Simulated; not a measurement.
A single-point calculation of B4SbN3, ordered on the zincblende lattice (R3m) with 8 atoms a cell (it has left that coordination) with a PAW code, at the level r2SCAN. Cell and atoms come from a relaxation with r2SCAN.

Input (YAML):
```yaml
crystal:
  lattice:
    - [1.3342852404, 0.7703499428, 11.8050422352]
    - [-1.3342852404, 0.7703499428, 11.8050422352]
    - [0.0, -1.5406998855, 11.8050422353]
  atoms:
    - { symbol: "N", position: [0.0250326452, 0.0250326452, 0.0250326452] }
    - { symbol: "N", position: [0.7501695502, 0.7501695502, 0.7501695502] }
    - { symbol: "N", position: [0.4755627516, 0.4755627516, 0.4755627516] }
    - { symbol: Sb, position: [0.2234328384, 0.2234328384, 0.2234328384] }
    - { symbol: B, position: [0.7062362505, 0.7062362505, 0.7062362505] }
    - { symbol: B, position: [0.4314098946, 0.4314098946, 0.4314098946] }
    - { symbol: B, position: [0.1559157017, 0.1559157017, 0.1559157017] }
    - { symbol: B, position: [0.9822403677, 0.9822403677, 0.9822403677] }
kpoints:
  mp_grid: { grid: [10, 10, 10] }
  band_path:
    path:
      - [0.0, 0.0, 0.0]
      - [-0.5, -0.5, -0.5]
      - [-0.5, -0.1695055645, -0.8304944355]
      - [-0.1695055645, 0.1695055645, -0.5]
      - [0.0, 0.0, -0.5]
      - [0.0, 0.3347527822, -0.3347527822]
      - [-0.3347527822, 0.0, -0.6652472178]
      - [-0.5, 0.0, -0.5]
      - [0.0, 0.2678022258, -0.2678022258]
      - [0.0, 0.2343269476, -0.2343269476]
    npoints: 1
hamiltonian:
  xc: r2scan
scf:
  occupations: { method: fermi_dirac, width: 0.02 }
  n_extra_bands: 6
output:
  forces: true
  stress: true
  eigenvalues: true
```

Run as `dft run input.yaml --threads 4 --pin off --max-ram 6451MiB --backend cpu --events-out ev --progress --plain --runs-dir out`. It took 18 s on 4 threads of Arm Neoverse V2 (shared host); peak host memory 0.62 GiB.

What the program printed (shortened):
```
scf.n_extra_bands = 6 over 21 filled bands (N_el = 42.0): the run solves 27 bands
Pseudopotential: N, paw, valence charge 5, recommended cutoff 500 eV (meta_gga)
Pseudopotential: Sb, paw, valence charge 15, recommended cutoff 500 eV (meta_gga)
Pseudopotential: B, paw, valence charge 3, recommended cutoff 500 eV (meta_gga)
Functional definition: r2SCAN
Crystal: 8 atoms, lattice volume = 72.804 Å³
Basis set: ecut = 500 eV, 1849 PW (Γ), FFT grids on a1−a3, a2−a3, a3
Symmetry: 6 space group operations
Space group: R3m (ITA 160)
k-points: 116 of 1000 (time reversal used)
SCF converged after 12 iterations
Free energy (F): -8281.486378 eV
Internal energy: -8281.480041 eV  (E = F + TS)
E sigma→0 (E₀):  -8281.483209 eV
Entropy (-TS):   -0.006337 eV (-0.792 meV/atom)
Fermi energy:    11.781994 eV
--- Forces (eV/Å), atoms counted from 1 ---
  atom   1  N       0.00000      0.00000    -0.00148
  atom   2  N       0.00000      0.00000    -0.00075
  atom   3  N       0.00000      0.00000      0.00098
  atom   4  Sb      0.00000      0.00000      0.00079
  atom   5  B       0.00000      0.00000      0.00069
  atom   6  B       0.00000      0.00000      0.00047
  atom   7  B       0.00000      0.00000    -0.00144
  atom   8  B       0.00000      0.00000      0.00066
--- Stress (GPa, compression-positive) ---
        0.000152       0.000000       0.000000
        0.000000       0.000152       0.000000
        0.000000       0.000000       0.001230
  P = ⅓ Tr σ = 0.0005 GPa (0.005 kbar)
```

The file bands.tsv (bands near the Fermi energy, numbered from 0, rounded):
```tsv
# k_distance	band_16	band_17	band_18	band_19	band_20	band_21	band_22	band_23	band_24
# fermi_ev = 11.781994
# [0, 0, 0] at k_distance = 0.000000
# [-0.5, -0.5, -0.5] at k_distance = 0.266123
# [-0.5, -0.1695055645, -0.8304944355] at k_distance = 1.822430
# [-0.1695055645, 0.1695055645, -0.5] at k_distance = 2.001350
# [0, 0, -0.5] at k_distance = 2.799556
# [0, 0.3347527822, -0.3347527822] at k_distance = 3.592734
# [-0.3347527822, 0, -0.6652472178] at k_distance = 3.770526
# [-0.5, 0, -0.5] at k_distance = 4.548680
# [0, 0.2678022258, -0.2678022258] at k_distance = 5.256127
# [0, 0.2343269476, -0.2343269476] at k_distance = 5.413763
# levels_relative_to = fermi_ev
0.000	-4.161	-3.965	-3.318	-3.318	2.959	5.871	5.961	6.084	6.245
0.266	-4.161	-3.318	-3.318	-2.927	2.753	5.777	5.985	6.060	6.242
1.822	-6.795	-6.087	-5.033	-4.782	-1.055	0.102	0.359	0.504	5.058
2.001	-6.795	-6.087	-5.033	-4.782	-1.055	0.102	0.359	0.504	5.058
2.800	-6.458	-5.902	-5.179	-2.306	-1.416	-0.485	2.625	4.538	5.207
3.593	-6.801	-6.082	-5.012	-4.812	-1.051	0.108	0.363	0.489	5.058
3.771	-6.801	-6.082	-5.012	-4.812	-1.051	0.108	0.363	0.489	5.058
4.549	-6.457	-5.956	-5.179	-2.037	-1.658	-0.563	2.859	4.167	5.365
5.256	-6.939	-5.988	-3.767	-2.263	-1.936	-0.877	1.258	1.907	4.763
5.414	-7.036	-5.624	-3.093	-2.485	-0.844	-0.574	1.910	2.895	4.489
```
In order the rows are Γ, T, H₂, H₀, L, S₀, S₂, F, Γ–S₀ (0.80), Γ–S₀ (0.70).

With r2SCAN the bands overlap by 3.84 eV (counted from 1, band 21 peaks at Γ and band 22 bottoms out at Γ–S₀ (0.80 of the way from Γ)): no gap. Edges are sought over the mesh and the listed points. The mean stress is close to zero (0.00 GPa).

Values at 0 K without nuclear motion; spin polarisation is off, and the phase may be a hypothetical one.

No spin-orbit coupling is included; it can move band edges with weight on the heavy atoms by tenths of an eV.

Where bands overlap the cell is a metal at that level, and these k meshes limit energies, forces and stress.
